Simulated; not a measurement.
**Calculated 93Nb nuclear quadrupole resonance for LiNbO2 under strain**

Cell: a diffraction structure from the COD, relaxed with PBE at fixed cell and then changed (z stretched by 3 %, ions relaxed).

```cif
data_structure
_symmetry_space_group_name_H-M 'P 1'
_symmetry_Int_Tables_number 1
_cell_length_a 2.9210
_cell_length_b 2.9210
_cell_length_c 10.7728
_cell_angle_alpha 90.000
_cell_angle_beta 90.000
_cell_angle_gamma 120.000
_cell_volume 79.60
loop_
_atom_site_label
_atom_site_type_symbol
_atom_site_fract_x
_atom_site_fract_y
_atom_site_fract_z
_atom_site_occupancy
Li1 Li 0.00000 0.00000 0.00000 1
Li2 Li 0.00000 0.00000 0.50000 1
Nb3 Nb 0.33333 0.66667 0.75000 1
Nb4 Nb 0.66667 0.33333 0.25000 1
O5 O 0.33333 0.66667 0.12585 1
O6 O 0.66667 0.33333 0.62585 1
O7 O 0.33333 0.66667 0.37415 1
O8 O 0.66667 0.33333 0.87415 1
```

Sites (sets of like atoms) are named by element and the number of their first atom in this list.

Method: Kohn–Sham DFT, PBE, plane waves and PAW, scalar-relativistic, collinear spin, 420 eV cutoff, Γ-centred 12×12×3 k-points, Fermi–Dirac smearing 0.02 eV. Start moments as typed (μB): 2 on each Nb, none on the rest.

93Nb: I = 9/2, Q = -320.0 mb (year-2017 value). Static lattice, zero field.

Question: The simulated lines lie at 1.32, 2.64, 3.97, 5.29 MHz. What are |C_Q|, η and |V_zz| at Nb?

Answer: For I = 9/2 and η = 0 the lines are |C_Q|/24 times 1, 2, 3 and 4; η shifts the lowest up most. Here |C_Q| = 31.7 MHz, η = 0.00 and |V_zz| = 4.10 × 10²¹ V/m². The calculation gives V_zz positive; the lines don't show the sign. The site has 6 O at 2.15 Å.

An axis of threefold or higher order runs through Nb, so V_zz lies along it and η is zero.

Without spin–orbit coupling (the program notes it for Nb) the gradients can shift by some per cent, and by up to a factor of two, as the program warns. The start moments die out, and the run ends without spin.

The relaxation (3 steps) took 27 s of wall time (27 s of CPU time) and 0.6 GiB at its peak, on 1 thread of Intel Xeon Platinum 8488C (Sapphire Rapids) (x86_64; 16 cores open to the job, memory cap 3.0 GiB, no GPU), a shared host with a load of 0.3 a core.
